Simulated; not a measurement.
**F started at a second open point in cubic perovskite SrTiO3, 41 atoms, charge 0**

Computed with DFT, PBEsol, PAW, plane waves.

Command:

```sh
dft run in.yaml --threads 7 --pin off --max-ram 13300MiB --runs-dir r --events-out ev --progress --plain
```

The input less its lattice and atoms (starting moments on atoms near the defect: 1 μB in all):

```yaml
crystal:
  symmetry: { detect: false }
kpoints:
  mp_grid: { grid: [1, 1, 1], shift: [0.25, 0.25, 0.25] }
hamiltonian:
  xc: pbesol
magnetization:
  spin_polarized: true
scf:
  occupations: { method: fermi_dirac, width: 0.01 }
relax:
  f_tol: 0.03
  max_steps: 80
  escape_saddle: false
  adjacent_minimum: "off"
output:
  forces: true
  eigenvalues: true
  populations: true
```

Start:

```
Sr Ti O F
1.0
     7.78282    0.00000    0.00000
     0.00000    7.78282    0.00000
     0.00000    0.00000    7.78282
Sr Ti O F
8 8 24 1
Direct
  0.00147 0.99635 0.99835
  0.99924 0.00557 0.49537
  0.99376 0.49863 0.99895
  0.99993 0.49804 0.49844
  0.49985 0.00144 0.00251
  0.49734 0.99704 0.49982
  0.49702 0.49939 0.99740
  0.50100 0.49722 0.50036
  0.24767 0.24808 0.25067
  0.25200 0.25352 0.74770
  0.24970 0.74972 0.25056
  0.25251 0.75082 0.74777
  0.75262 0.24920 0.24873
  0.75099 0.25246 0.74842
  0.74663 0.74837 0.25544
  0.75185 0.75015 0.75075
  0.25144 0.24565 0.99871
  0.25108 0.25076 0.50148
  0.24479 0.75496 0.00012
  0.25056 0.74781 0.49819
  0.75016 0.24869 0.99797
  0.75267 0.24693 0.49739
  0.75001 0.75372 0.00188
  0.74821 0.75248 0.50321
  0.99882 0.24787 0.24898
  0.99917 0.25159 0.75003
  0.99892 0.74527 0.25473
  0.99898 0.74909 0.75352
  0.50538 0.24670 0.24605
  0.50224 0.25334 0.75113
  0.50206 0.74970 0.24993
  0.50363 0.75308 0.75119
  0.24992 0.00136 0.25110
  0.25540 0.00143 0.75425
  0.24808 0.49875 0.25335
  0.25158 0.50247 0.74988
  0.75372 0.00287 0.25032
  0.75137 0.00031 0.75052
  0.75134 0.50250 0.24746
  0.74836 0.50777 0.74906
  0.24959 0.50160 0.50302
```

Steps:

| step | energy less the first (eV) | largest force component (eV/Å) |
| --- | --- | --- |
| start | 0.000 | 5.776 |
| 1 | -2.555 | 1.528 |
| 2 | -3.797 | 0.730 |
| 3 | -3.967 | 0.481 |
| 4 | -4.101 | 0.593 |
| 5 | -4.282 | 0.647 |
| 6 | -4.483 | 0.370 |
| 7 | -4.493 | 0.255 |
| 8 | -4.519 | 0.177 |
| 9 | -4.528 | 0.150 |
| 10 | -4.530 | 0.223 |
| 11 | -4.543 | 0.044 |
| 12 | -4.544 | 0.012 |

A structure on the way, about -3.80 eV from the start:

```
Sr Ti O F
1.0
     7.78282    0.00000    0.00000
     0.00000    7.78282    0.00000
     0.00000    0.00000    7.78282
Sr Ti O F
8 8 24 1
Cartesian
  0.0675 0.0007 7.7797
  7.7465 0.0011 3.8900
  7.7647 3.8830 0.0073
  7.5184 3.8751 3.8766
  3.8163 7.7826 0.0004
  3.9327 7.7796 3.8853
  3.9123 3.8806 0.0005
  4.1453 3.8690 3.8650
  1.9423 1.9493 1.9576
  1.9499 1.9418 5.8340
  1.9329 5.8416 1.9447
  1.9460 5.8447 5.8369
  5.8342 1.9013 1.9058
  5.8395 1.9121 5.8619
  5.8289 5.8532 1.9087
  5.8360 5.8556 5.8635
  1.9458 1.8582 7.7828
  1.9634 1.6362 3.8772
  1.9463 5.9343 0.0074
  1.9574 6.2064 3.8923
  5.8513 1.9482 7.7793
  5.8358 1.9333 3.8863
  5.8465 5.8322 0.0002
  5.8318 5.8397 3.8880
  0.0008 1.9679 1.9603
  0.0013 1.9692 5.8143
  0.0058 5.8195 1.9714
  0.0001 5.8328 5.8199
  3.9071 1.9419 1.9410
  3.8958 1.9610 5.8261
  3.8995 5.8353 1.9556
  3.8935 5.8304 5.8274
  1.9442 0.0035 1.8194
  1.9433 0.0130 5.9632
  1.9643 3.8800 1.6697
  1.9467 3.8961 6.1764
  5.8583 0.0004 1.9520
  5.8425 0.0032 5.8295
  5.8342 3.8911 1.9333
  5.8341 3.8914 5.8369
  1.9418 3.9843 3.9739
```

End:

```
Sr Ti O F
1.0
     7.78282    0.00000    0.00000
     0.00000    7.78282    0.00000
     0.00000    0.00000    7.78282
Sr Ti O F
8 8 24 1
Direct
  0.00281 0.99374 0.99326
  0.99435 0.00097 0.49687
  0.99388 0.49721 0.00103
  0.96990 0.49092 0.49066
  0.49338 0.99582 0.99578
  0.50316 0.00139 0.49658
  0.50286 0.49640 0.00061
  0.51870 0.48735 0.48791
  0.24620 0.25029 0.25003
  0.24718 0.24521 0.74808
  0.24696 0.74803 0.24490
  0.24834 0.74512 0.74484
  0.74822 0.24105 0.24109
  0.74713 0.24296 0.74695
  0.74679 0.74696 0.24282
  0.74688 0.74411 0.74391
  0.24451 0.23464 0.00658
  0.26291 0.24213 0.50259
  0.25430 0.76354 0.99782
  0.24924 0.82783 0.48181
  0.76175 0.24784 0.99847
  0.74552 0.24713 0.49892
  0.74855 0.74795 0.99519
  0.75365 0.74772 0.49672
  0.00135 0.26308 0.26041
  0.00120 0.24230 0.74042
  0.00147 0.73818 0.24401
  0.00366 0.74688 0.74514
  0.50525 0.24169 0.24393
  0.50349 0.25112 0.75667
  0.50367 0.75938 0.24918
  0.49812 0.73755 0.73887
  0.24208 0.00675 0.23474
  0.25599 0.99797 0.76329
  0.26555 0.50275 0.24168
  0.24804 0.48213 0.82731
  0.76438 0.99866 0.24711
  0.74669 0.99537 0.74825
  0.74348 0.49919 0.24738
  0.75505 0.49689 0.74714
  0.24440 0.56650 0.56573
```

The run converged.

Time: 100 s of wall time on 7 threads of a Neoverse-V2 processor, on a host shared with other runs; peak host memory 1.5 GiB.

How much energy did the relaxation gain, and which atom moved most?

4.54 eV in 12 steps, from a start with small random displacements (neighbours that lie too close to an added atom are first pushed off) (the gain also holds any tilting of the ideal host); atom 41 (F) moved 0.70 Å, the median atom 0.08 Å (drift of the whole cell removed).

The moment started at 1 μB and ended at 1.0 μB; no other spin state is shown. The one k point has no symmetry partners, which can distort the end along one axis.
